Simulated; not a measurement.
A substitution in HfRu

Method: PBE, scalar-relativistic; spin polarisation where moments were expected; PAW, 420 eV, Gaussian smearing of 0.05 eV.

HfRu was relaxed to zero pressure in the CsCl-type structure.

The structure is cubic, space group Pm-3m (No. 221). Conventional cell: a = 3.247 Å, b = 3.247 Å, c = 3.247 Å, α = 90.00°, β = 90.00°, γ = 90.00°. Around Hf (site symmetry m-3m) lie 8 Ru at 2.81 Å. Around Ru (site symmetry m-3m) lie 8 Hf at 2.81 Å. Neighbours are those within 15 % of a site's shortest distance, so a longer bond may be listed from one end only.

Results for HfRu: a (Å) 3.247, V (Å³/atom) 17.11, shortest unlike bond (Å) 2.81, gap (eV) metal, B0 (GPa) 195, E_f (eV/atom) -0.77.

Problem. All Hf is replaced by Zr and the cell relaxed again in the same space group. What comes out?

Solution. ZrRu: a (Å) 3.270, V (Å³/atom) 17.49, shortest unlike bond (Å) 2.83, gap (eV) metal, B0 (GPa) 185, E_f (eV/atom) -0.65.

The volume changes by +2.2 %, or +0.7 % in mean length, and the shortest unlike bond by 0.02 Å. The bulk modulus goes from 194.8 to 184.7 GPa. The formation energy moves by 0.12 eV/atom, so HfRu is the more strongly bound against its own elements. Hf has 32 electrons more than Zr, yet its cell differs by only −2.2 % in volume: the lanthanide contraction and relativistic effects offset the extra shell.

The heavy elements are treated without spin–orbit coupling. E_f is the formation energy from the elements run alike, at 0 K, without zero-point energy; it is good to about 0.01 eV/atom as a calculation.

All runs used the PAW datasets of the set soft_2.

Timing: 16 of the runs behind this (PBE single point; inputs of 2 atoms) took 1 to 12 s of wall time each (median 1.9 s), on 2 threads of Arm Neoverse V1. Launch command: `dft run input.yaml --threads 2 --pin off --max-ram 2662MiB --backend cpu --events-out ev --progress --plain --runs-dir out`. The hosts were shared, and the program was a development build.
